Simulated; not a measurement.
The guess for C was made by a generator: 4-connected net of one element (Cc, No. 9). Its size is a rough estimate.

```
C
1.0
     1.67981   -2.03636    0.00000
     1.67981    2.03636    0.00000
    -0.47594    0.00000    2.70010
C
4
Direct
  0.96049 0.03951 0.50000
  0.03951 0.96049 0.00000
  0.63518 0.46338 0.41569
  0.46338 0.63518 0.91569
```

Theory: DFT PBE, scalar-relativistic, plane waves, PAW. Cutoff 420 eV, Gaussian smearing, Γ-centred meshes. Cell and atoms relax first on a coarse mesh and then on a converged one. In between, the cell is made exact in the group found at 0.06 Å. The steps can't lower the symmetry of their start. No spin polarisation in the relaxation; trial moments died out in a coarse test.

A guess keeps its type if space group and coordination stay and the shape of the cell changes little (axis ratios within about 15 %, angles within 6°); the volume may change.

**Question.** Does it keep its structure type, or change into something else?

**Answer.** It doesn't keep its type. The symmetry goes from Cc (No. 9) to Fmmm (No. 69), and the primitive cell from 4 to 2 atoms. The volume per atom grows by 145.2 %, from 4.6 to 11.3 Å³. The shortest distance goes from 1.41 Å (C–C) to 1.42 Å (C–C). Counting neighbours within 15 % of an atom's shortest distance, the start has C 4 and the end C 3. In detail, at the end C has 3 C at 1.42 Å.

```cif
data_structure
_symmetry_space_group_name_H-M 'Fmmm'
_symmetry_Int_Tables_number 69
_cell_length_a 2.4664
_cell_length_b 4.2720
_cell_length_c 8.5975
_cell_angle_alpha 90.000
_cell_angle_beta 90.000
_cell_angle_gamma 90.000
_cell_volume 90.59
loop_
_atom_site_label
_atom_site_type_symbol
_atom_site_symmetry_multiplicity
_atom_site_Wyckoff_symbol
_atom_site_fract_x
_atom_site_fract_y
_atom_site_fract_z
_atom_site_occupancy
C1 C 8 h 0.50000 0.83333 0.00000 1
```

The last run used a 26×26×14 mesh (in the run's order of axes) for its 2-atom cell and Gaussian smearing of 0.10 eV. The end has C2/m (No. 12) at a tolerance of 0.01 Å; the cell shown is made exact in the group found at 0.02 Å. Weakly bound directions are ill-defined at this level, which has no dispersion term. A structure relaxed within its symmetry needn't be a true minimum.

Wall time of the runs, where recorded: PBE single point (2 runs, 4 atoms), 1.8 to 6.5 s each; PBE cell relaxation (3 runs, 2 to 4 atoms), 90 s to 2.9 min each. They ran on one thread of Arm Neoverse V2. Launch command: `dft run input.yaml --threads 1 --pin off --max-ram 2560MiB --backend cpu --events-out ev --progress --plain --runs-dir out`. Each time covers all that its run computed. The hosts were shared, and the program was a development build.
